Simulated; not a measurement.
## O started in the widest void in α-quartz SiO2, 73 atoms, charge 0

All numbers come from an electronic-structure code (PAW, plane waves, no spin–orbit coupling) at the single k point (¼, ¼, ¼) without its symmetry partners. The atoms were relaxed with PBEsol in a fixed cell; other functionals are single points on those atoms unless said otherwise. The valence top and gap of the host come from its small cell on a dense mesh, with the band extrema sought between the mesh points, lined up by the mean potential, PBEsol gap 5.72 eV, HSE06 gap 7.67 eV.

Cell: a = 9.902 Å, b = 9.902 Å, c = 10.886 Å, α = 90.00°, β = 90.00°, γ = 120.00°.

Nearest atoms after relaxation, from the placed atom (for vacancies from the middle of the vacant sites): O at 1.47 Å, Si at 1.65 Å, Si at 2.34 Å, O at 2.46 Å, O at 2.66 Å, O at 2.74 Å, O at 2.84 Å, O at 2.89 Å.

Chemical potentials μ are those of reference phases of the elements at zero temperature by the same functional (the usual solids, diamond for C, grey Sn, and the molecules H2, N2, O2, F2, Cl2, Br2 and S8).

| functional | E(defect) − E(host) − Σ nμ + q·E_VBM (eV) | monopole (eV) | alignment (eV) | formation energy at E_F = VBM (eV) | moment (μB) | wall time, shared host |
| --- | --- | --- | --- | --- | --- | --- |
| PBEsol | 1.97 | 0.00 | 0.00 | 1.97 | 0 (no spin) | 34 s on NVIDIA H100 (relaxation) |
| HSE06 | 2.33 | 0.00 | 0.00 | 2.33 | 0 (no spin) | 30 s on NVIDIA H100 |

HSE06 one-electron levels near the gap (the ten most localised at most), from the host's valence top:

| level (eV) | spin | filling | atoms sharing it | element of the atom with most weight |
| --- | --- | --- | --- | --- |
| -0.27 | both | 2.00 | 30.5 | spread |
| -0.24 | both | 2.00 | 32.5 | spread |
| -0.20 | both | 2.00 | 36.5 | spread |
| -0.18 | both | 2.00 | 35.4 | spread |
| -0.11 | both | 2.00 | 36.6 | spread |
| -0.02 | both | 2.00 | 39.3 | spread |
| 0.01 | both | 2.00 | 28.2 | spread |
| 0.03 | both | 2.00 | 34.5 | spread |
| 0.10 | both | 2.00 | 26.2 | spread |
| 0.76 | both | 2.00 | 2.9 | O |

All elements are taken at their own reference at once; growth conditions shift these energies, within the limits that competing phases set.

One k point and a cell of this size can leave errors of several tenths of an eV in such numbers.
